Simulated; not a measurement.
**Al started midway between two neighbours in zincblende InP, 65 atoms, charge 0**

All numbers come from an electronic-structure code (PAW, plane waves, no spin–orbit coupling) at the single k point (¼, ¼, ¼) without its symmetry partners. The atoms were relaxed with PBEsol in a fixed cell; other functionals are single points on those atoms unless said otherwise. The valence top and gap of the host come from its small cell on a dense mesh, with the band extrema sought between the mesh points, lined up by the mean potential, PBEsol gap 0.57 eV, r²SCAN gap 1.11 eV.

Cell: a = 11.756 Å, b = 11.756 Å, c = 11.756 Å, α = 90.00°, β = 90.00°, γ = 90.00°.

Nearest atoms after relaxation, from the placed atom (for vacancies from the middle of the vacant sites): P at 2.25 Å, In at 2.53 Å, In at 2.64 Å, In at 3.02 Å, In at 3.02 Å.

Chemical potentials μ are those of reference phases of the elements at zero temperature by the same functional (the usual solids, diamond for C, grey Sn, and the molecules H2, N2, O2, F2, Cl2, Br2 and S8).

```csv
functional,E(defect) − E(host) − Σ nμ + q·E_VBM (eV),monopole (eV),alignment (eV),formation energy at E_F = VBM (eV),moment (μB),"wall time, shared host"
PBEsol,3.71,0.00,0.00,3.71,1.0,48 s on NVIDIA H100 (relaxation)
r²SCAN,4.31,0.00,0.00,4.31,1.0,21 s on NVIDIA H100
```

r²SCAN one-electron levels near the gap (the ten most localised at most), from the host's valence top:

```tsv
level (eV)	spin	filling	atoms sharing it	element of the atom with most weight
-0.15	up	1.00	42.4	spread
-0.11	down	1.00	36.4	spread
-0.09	up	1.00	41.2	spread
-0.08	down	1.00	40.6	spread
-0.05	up	1.00	14.2	P
0.02	down	1.00	14.4	P
0.86	up	1.00	9.8	P
```

The charge may sit partly in a band of the host, at the cell's one k point and not at the band edge; then the formation energy is too high and the charge correction doesn't apply as it stands.

All elements are taken at their own reference at once; growth conditions shift these energies, within the limits that competing phases set.

One k point and a cell of this size can leave errors of several tenths of an eV in such numbers.
